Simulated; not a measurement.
Method: DFT PBE, scalar-relativistic, plane waves, PAW. All cells share a 420 eV cutoff and Γ-centred k meshes spaced at most about 0.3 Å⁻¹ (about 0.25 or finer for metals, 2π included). No spin polarisation.

Each guess is relaxed in cell and atoms at zero pressure, on a coarse mesh first where it starts far from rest and then on a converged one. The steps can't lower the symmetry of the start, but it can rise. Energies are static (0 K, no zero-point motion).

Two unrelaxed guesses for AlCl₅:

A.

```cif
data_structure
_symmetry_space_group_name_H-M 'R32:H'
_symmetry_Int_Tables_number 155
_cell_length_a 6.1623
_cell_length_b 6.1623
_cell_length_c 17.0417
_cell_angle_alpha 90.000
_cell_angle_beta 90.000
_cell_angle_gamma 120.000
_cell_volume 560.43
loop_
_atom_site_label
_atom_site_type_symbol
_atom_site_symmetry_multiplicity
_atom_site_Wyckoff_symbol
_atom_site_fract_x
_atom_site_fract_y
_atom_site_fract_z
_atom_site_occupancy
Al1 Al 3 b 0.66667 0.33333 0.83333 1
Cl1 Cl 9 d 0.65895 0.00000 0.00000 1
Cl2 Cl 6 c 0.33333 0.66667 0.83227 1
```

B.

```cif
data_structure
_symmetry_space_group_name_H-M 'F-43m'
_symmetry_Int_Tables_number 216
_cell_length_a 8.5111
_cell_length_b 8.5111
_cell_length_c 8.5111
_cell_angle_alpha 90.000
_cell_angle_beta 90.000
_cell_angle_gamma 90.000
_cell_volume 616.53
loop_
_atom_site_label
_atom_site_type_symbol
_atom_site_symmetry_multiplicity
_atom_site_Wyckoff_symbol
_atom_site_fract_x
_atom_site_fract_y
_atom_site_fract_z
_atom_site_occupancy
Al1 Al 4 a 0.00000 0.00000 0.00000 1
Cl1 Cl 16 e 0.62500 0.12500 0.87500 1
Cl2 Cl 4 d 0.25000 0.25000 0.75000 1
```

**Question.** Do they relax into the same structure? If not, which is lower?

**Answer.** No. A ends lower, by 0.98 eV/atom. A: R32 at 31.1 Å³/atom → R-3m at 21.7 Å³/atom; B: F-43m at 25.7 Å³/atom → F-43m at 23.2 Å³/atom. Counting Cl atoms around Al (those within 1.25 times the shortest such distance or 1.15 times the sum of covalent radii; the shortest distance is added where it is long for a bond), the end of A has Al 6 and the end of B has Al 16 from 3.4 Å. The end of A holds Cl–Cl pairs (shortest 1.97 Å); in the end of B the shortest Cl–Cl distance is 2.89 Å. End of A. Conventional cell: a = 6.792 Å, c = 9.792 Å. Al has 6 Cl at 2.55 Å; Cl on a site of symmetry 2/m has 2 Al at 2.55 Å; around Cl on a site of symmetry 3m lies 1 Cl at 1.97 Å. End of B. Conventional cell: a = 8.228 Å. Around Al lie 16 Cl at 3.41–3.56 Å (long contacts); Cl on a site of symmetry 3m has 6 Cl at 2.89–2.92 Å, 3 Cl at 3.41 Å and 3 Al at 3.41 Å (long contacts); around Cl on a site of symmetry -43m lie 12 Cl at 3.41 Å and 4 Al at 3.56 Å (long contacts).

Ends held by symmetry can be saddle points. Neither end is the lowest form computed: that has space group P-62m (No. 189) and lies 95 meV/atom below the better end. A magnetic state wasn't ruled out in cells without spin, among them R-3m, F-43m. Some structure types and database cells were kept out of the candidates from the start, so a known form may be missing.
